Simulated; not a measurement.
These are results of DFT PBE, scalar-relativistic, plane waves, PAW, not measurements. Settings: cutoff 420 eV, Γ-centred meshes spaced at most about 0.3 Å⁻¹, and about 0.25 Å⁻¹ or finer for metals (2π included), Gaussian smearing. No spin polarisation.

These are static total energies at zero pressure.

Two forms of MgCdS4 were relaxed alike.

A. Space group I4/mmm (No. 139), tetragonal, a = 7.237 Å, c = 5.337 Å. Mg is surrounded by 4 S at 2.52 Å and 2 Cd at 2.67 Å; around Cd lie 4 S at 2.60 Å and 2 Mg at 2.67 Å; S is surrounded by 1 Mg at 2.52 Å, 1 Cd at 2.60 Å and 2 S at 2.67 Å.

B. Space group P-6m2 (No. 187), hexagonal, a = 4.477 Å, c = 9.802 Å. Mg is surrounded by 3 S at 2.59 Å and 6 S at 2.79 Å; Cd has 3 S at 2.59 Å; S on a site of symmetry 3m has 1 S at 2.07 Å, 3 S at 2.79 Å and 3 Mg at 2.79 Å; S on a site of symmetry -6m2 is surrounded by 3 Mg at 2.59 Å and 6 S at 2.79 Å; around S on a second site of symmetry -6m2 lie 3 Cd at 2.59 Å.

Problem. Which is lower in energy, and by how much?

Solution. B is lower, by 246 meV/atom. A has space group I4/mmm (No. 139), 23.3 Å³/atom and no gap on its mesh; B has space group P-6m2 (No. 187), 28.4 Å³/atom and no gap. Counting S atoms around Cd and Mg (those within 1.25 times the shortest such distance or 1.15 times the sum of covalent radii, 1.27 where that leaves under three), A has Mg 4, Cd 4 and B has Mg 9, Cd 3. B holds S–S pairs (shortest 2.07 Å); in A the shortest S–S distance is 2.67 Å, near bonding range too. Both come from invented guesses. The lowest form computed isn't among them: it has space group P4/mmm (No. 123), 20.3 Å³/atom and lies 105 meV/atom below the best shown.

No dispersion correction is applied, so the spacing and binding between layers, chains or molecules are poorly described (P-6m2), and this can change margins and order among such cells. Cells relaxed within their symmetry can be saddle points. Some candidate types were left out of the draw beforehand, so a known form may be missing.
